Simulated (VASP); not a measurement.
Crystal: GePd.

```
CELL_PARAMETERS angstrom
3.62017 0.00000 0.00000
-1.81008 3.13516 0.00000
0.00000 0.00000 6.08331
ATOMIC_POSITIONS crystal
Ge 0.00000 0.00000 0.24850
Ge 0.00000 0.00000 0.75150
Pd 0.33333 0.66667 0.50000
Pd 0.66667 0.33333 0.50000
```

The cell was built by a generator and needn't be a form met in nature.

| Quantity | Value |
| --- | --- |
| Program | VASP 6.6.1 |
| Task | relaxation of cell and atoms |
| Functional | PBE |
| Potentials or basis | VASP PAW PBE potentials, release 64 (Ge_d, Pd) |
| Cutoff | 520 eV |
| k mesh | 7 × 7 × 4 |
| Occupations | gaussian, width 0.15 eV |
| Spin | no spin polarisation |

At the start: pressure 69.4 GPa; volume 17.26 Å³/atom.

Where does the relaxation end?

Over 18 steps the energy falls by 1688.1 meV/atom and the volume is 21.02 Å³/atom (+21.8 %); space group P6/mmm (No. 191, to 0.05 Å).

Step by step:
```csv
step,energy change (eV),largest force (eV/Å),pressure (GPa),volume (Å³)
1,0.0000,3.4332,69.41,69.04
2,-0.4500,0.7738,-13.71,168.48
3,-5.3375,0.8678,-6.24,104.28
4,-5.4526,0.7927,-4.41,101.40
5,-5.7007,0.9153,-2.68,98.45
6,-5.6966,0.9900,-3.25,99.10
7,-6.2655,0.9146,-3.43,95.24
8,-5.9627,3.2170,4.10,81.07
9,-6.5909,0.7987,-3.64,91.48
10,-6.7134,0.0612,-2.60,87.25
11,-6.7140,0.3169,-3.53,88.08
12,-6.7153,0.2068,-2.99,87.83
13,-6.7093,0.6165,3.66,81.51
14,-6.7516,0.1057,-0.49,84.67
15,-6.7513,0.2211,-0.05,84.38
16,-6.7515,0.1543,0.16,84.45
17,-6.7516,0.1367,-0.64,84.56
18,-6.7523,0.0432,0.11,84.07
```

Final structure:
```
CELL_PARAMETERS angstrom
4.38630 0.00000 0.00000
-2.19315 3.79865 0.00000
0.00000 0.00000 5.04584
ATOMIC_POSITIONS crystal
Ge 0.00000 0.00000 0.25027
Ge 0.00000 0.00000 0.74973
Pd 0.33333 0.66667 0.50000
Pd 0.66667 0.33333 0.50000
```

Caveat: the volume moved by over 15 % at a fixed basis, so the end points are rough.

The PBE cell relaxation behind this (4 atoms in its input) took 6.4 min of wall time on one MPI rank of Intel Xeon Platinum 8559C (Emerald Rapids). The command was `mpirun -np 1 vasp_std > vasp.out`. The host was shared with other jobs, which can slow a run.
